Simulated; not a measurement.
Method: DFT PBE, scalar-relativistic, plane waves, PAW. All cells share a 420 eV cutoff and Γ-centred k meshes spaced at most about 0.3 Å⁻¹ (about 0.25 or finer for metals, 2π included). No spin polarisation.

The zero of energy is the elements' standard structures at the same level; no fitted shifts are applied.

All energies are static (0 K, no zero-point motion). Larger cells and other orderings weren't all tried, so the list isn't exhaustive. Spin–orbit coupling, which can matter for W, is left out.

A search for Ti2W3 gave 6 distinct relaxed structures. Coordination counts all near atoms (those within 1.25 times the shortest distance at each site; a plus sign parts nearer from farther groups). Cells relaxed within their symmetry can be saddle points.

**Question.** Which structure of Ti2W3 came out lowest?

**Answer.** The one with Ti and W ordered on bcc sites, space group R-3m (No. 166), reached from: Ti and W ordered on bcc sites. It has a = 4.499 Å, c = 13.798 Å, 16.1 Å³/atom, no gap on the mesh. Around Ti lie 5 W at 2.73–2.80 Å, 3 Ti at 2.79 Å and 6 W at 3.16–3.18 Å; W on a site of symmetry 3m is surrounded by 4 W at 2.68–2.77 Å, 4 Ti at 2.73–2.76 Å, 3 Ti at 3.18 Å and 3 W at 3.23 Å; W on a site of symmetry -3m has 6 W at 2.77 Å, 2 Ti at 2.80 Å and 6 Ti at 3.16 Å. Its energy over the elements is −0.06 eV/atom. Whether it is stable depends on the other phases of the system, which aren't compared here. An observed structure of this formula, if there is one, may be missing.

```
CELL_PARAMETERS angstrom
2.24951 1.29875 4.59923
-2.24951 1.29875 4.59923
0.00000 -2.59751 4.59923
ATOMIC_POSITIONS crystal
Ti 0.79690 0.79690 0.79690
Ti 0.20310 0.20310 0.20310
W 0.40295 0.40295 0.40295
W 0.59705 0.59705 0.59705
W 0.00000 0.00000 0.00000
```

**Question.** How much higher is the I4/mmm structure with 16.3 Å³/atom and coordination Ti 14, W 8+6 (reached from: Ti and W ordered on bcc sites)?

**Answer.** 59 meV/atom. It has no gap on its mesh.

**Question.** How much higher is the Fmmm structure with 16.5 Å³/atom and coordination Ti 14, W 8+6 (reached from: Ti and W ordered on bcc sites)?

**Answer.** 67 meV/atom. It has no gap on its mesh.

Some structure types and database cells were kept out of the candidates from the start, so a known form may be missing.
